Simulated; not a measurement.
Below is a relaxed structure of AlCl2F. The cell was found from a structure generator's guess, not taken from experiment.

Level of theory: DFT PBE, scalar-relativistic, plane waves, PAW. Cutoff 420 eV, Γ-centred mesh, Gaussian smearing, no spin polarisation.

```
Al Cl F
1.0
     5.22622    0.00000    0.00000
    -2.61311    4.52604    0.00000
     0.00000    0.00000    3.48168
Al Cl F
1 2 1
Direct
  0.00000 0.00000 0.00000
  0.33333 0.66667 0.50000
  0.66667 0.33333 0.50000
  0.00000 0.00000 0.50000
```

The zero of energy is the elements' standard structures at the same level (Cl₂, F₂ as molecules); no fitted shifts are applied.

(1) What space group does it have?

(2) How far does it lie from the elements in energy?

(3) Is it a metal?

Results:

(1) P6/mmm (No. 191). Conventional cell: a = 5.226 Å, c = 3.482 Å. Around Al lie 2 F at 1.74 Å, 2 Al at 3.48 Å and 12 Cl at 3.48 Å; around Cl lie 3 F at 3.02 Å, 3 Cl at 3.02 Å, 2 Cl at 3.48 Å and 6 Al at 3.48 Å (long contacts); around F lie 2 Al at 1.74 Å and 6 Cl at 3.02 Å.

(2) −0.72 eV/atom.

(3) Yes, bands cross the Fermi level on the 12×12×14 mesh.

The last run used a 12×12×14 mesh (in the run's order of axes) for its 4-atom cell and Gaussian smearing of 0.10 eV. Weakly bound directions are ill-defined at this level, which has no dispersion term. Symmetry constrained the relaxation, so the result can be a saddle point. Another cell of AlCl2F relaxed alike, in P4/mmm, lies 1.28 eV/atom lower, so this cell isn't the stable form at this level.

Wall times with 4 atoms in the input, where recorded: PBE single point (3 runs), 0.69 to 3.6 s each; PBE cell relaxation (4 runs), 4.2 to 17 s each. They ran on one thread of AMD EPYC 9R45 (Zen 5). Launch command: `dft run input.yaml --threads 1 --pin off --max-ram 2560MiB --backend cpu --events-out ev --progress --plain --runs-dir out`. Each time covers all that its run computed. The hosts were shared with other jobs. The program was a development build.
